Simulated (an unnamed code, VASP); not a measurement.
## SiO2 in VASP and in the unnamed code

```
Si O
1.0
    -2.49515    2.49515    3.62264
     2.49515   -2.49515    3.62264
     2.49515    2.49515   -3.62264
Si O
2 4
Direct
  0.50000 0.50000 0.00000
  0.25000 0.75000 0.50000
  0.82174 0.63401 0.18773
  0.36599 0.17826 0.81227
  0.36599 0.55372 0.18773
  0.44628 0.63401 0.81227
```

Alike in both runs: task single point; functional PBE; k mesh 6 × 6 × 6; occupations gaussian, width 0.1 eV; no spin polarisation.

```csv
,VASP,unnamed code
version,VASP 6.6.1,unnamed code
potentials or method,"VASP PAW PBE potentials, release 64 (Si, O)","scalar-relativistic, plane waves, PAW"
plane-wave cutoff (eV),520,420
valence electrons in the cell,32,32
```

```tsv
	VASP	unnamed code	unnamed code less VASP
gap on the k mesh at the Fermi level (eV)	4.06	4.08	+0.020
least direct gap on the mesh (eV)	4.06	4.08	+0.020
rms of the force components (eV/Å)	13.179	13.336	+0.1571
```

Atom by atom the forces differ by 0.166 eV/Å (rms over components).

Caveats: forces of over 1 eV/Å show positions far from the minimum, so gaps and moduli don't describe the material at rest. A k mesh can miss the band edges.

Cost of the runs:

- unnamed code: 4.1 s of wall time on 1 thread of an Intel Xeon Platinum 8488C (Sapphire Rapids), started by `dft run input.yaml --threads 1 --pin off --max-ram 2560MiB --backend cpu --events-out ev --progress --plain --runs-dir out`.

Each time is that of a single run on a shared host, so it is rough. A run may also have computed things that aren't shown. The unnamed code was a development build.
